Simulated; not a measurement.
Level of theory: DFT PBE, scalar-relativistic, plane waves, PAW. All cells share a 420 eV cutoff and Γ-centred k meshes spaced about 0.3 Å⁻¹ or finer (0.25 for metals, 2π included). No spin polarisation in the final relaxations.

All energies are static (0 K, no zero-point motion). All come from trial cells, and lower structures may exist.

Question: Order these relaxed structures of SiMo₅ by energy, lowest first, with the energy over the lowest of them.
A.

```
Si Mo
1.0
     1.59760   -2.23760    0.00000
     1.59760    2.23760    0.00000
     0.00000    0.00000   12.87517
Si Mo
1 5
Direct
  0.00000 0.00000 0.00000
  0.00000 0.00000 0.67237
  0.50000 0.50000 0.84500
  0.50000 0.50000 0.50000
  0.50000 0.50000 0.15500
  0.00000 0.00000 0.32763
```

B.

```
Si Mo
1.0
     3.17749    0.00000    0.00000
     0.00000    3.17749    0.00000
     0.00000    0.00000    9.04712
Si Mo
1 5
Direct
  0.00000 0.00000 0.00000
  0.00000 0.00000 0.67215
  0.50000 0.50000 0.84194
  0.00000 0.00000 0.32785
  0.50000 0.50000 0.15806
  0.50000 0.50000 0.50000
```

C.

```
Si Mo
1.0
     4.42662    0.00000    0.00000
    -2.21331    3.83356    0.00000
     0.00000    0.00000    5.36594
Si Mo
1 5
Direct
  0.00000 0.00000 0.00000
  0.66667 0.33333 0.83102
  0.33333 0.66667 0.67147
  0.33333 0.66667 0.16898
  0.66667 0.33333 0.32853
  0.00000 0.00000 0.50000
```

Answer: C (0 meV/atom), B (29 meV/atom), A (67 meV/atom). Forms: C Si and Mo ordered on bcc sites, P-3m1; B Si and Mo ordered on bcc sites, P4/mmm; A Si and Mo ordered on bcc sites, Cmmm. Counting Mo atoms around Si (those within 1.25 times the shortest such distance or 1.15 times the sum of covalent radii; a plus sign parts nearer from farther groups): C has Si 8+6; B has Si 8+2; A has Si 4+4.

With atoms moved at random, P-3m1 came back. Without a clear test, and held by symmetry: P4/mmm and Cmmm. Some structure types and database cells were kept out of the candidates from the start, so a known form may be missing.

Timing: 6 of the runs behind this (PBE cell relaxation; inputs of 6 atoms) took 15 s to 2.5 min of wall time each (median 52 s), on one thread of Intel Xeon at 2.7 GHz. Launch command: `dft run input.yaml --threads 1 --pin off --max-ram 2560MiB --backend cpu --events-out ev --progress --plain --runs-dir out`. The hosts were shared, so the times are rough. The program was a development build.
